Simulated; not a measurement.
# A decomposition energy, worked out: In2SbAs

Method: DFT PBE, scalar-relativistic, plane waves, PAW. All cells share a 420 eV cutoff and Γ-centred k meshes spaced at most about 0.3 Å⁻¹ (about 0.25 or finer for metals, 2π included). No spin polarisation.

Formation energies are uncorrected and refer to the elements' standard structures at the same level.

These are static total energies at zero pressure. For metals, differences of a few meV/atom aren't resolved. Spin–orbit coupling, which can matter for Sb, is left out. The reference form of As is held partly by dispersion forces, which this level lacks.

A trial structure of In2SbAs (reached from: Sb and As ordered on zinc blende sites; relaxed: space group P-4m2 (No. 115), a = 4.533 Å, c = 6.417 Å) has a formation energy of -0.164 eV/atom. At its composition the lowest mixture among the elements and 9 reference phases computed alike (others may be missing) consists of these:

```json
{"phase": "InAs (F-43m)", "source": "Materials Project", "ΔE_f (eV/atom)": "-0.244"}
{"phase": "InSb (F-43m)", "source": "COD", "ΔE_f (eV/atom)": "-0.128"}
```

Problem. Write the balanced decomposition and find its energy per atom, per formula unit and per mole of formula units.

Solution. Balancing In, Sb and As gives In2SbAs → InAs + InSb. The left side holds 4 atoms, and the products take 2/4 (InAs) and 2/4 (InSb) of them. The mixture therefore lies at 2/4 × (-0.244) + 2/4 × (-0.128) = -0.186 eV/atom. The reaction energy is -0.186 − (-0.164) = -0.022 eV/atom. Times 4 atoms that is -0.088 eV per In2SbAs, and times 96.485 it is -8 kJ per mole of In2SbAs. Decomposition is downhill, so the trial structure is unstable against this mixture. A margin this small is within the errors of the functional.
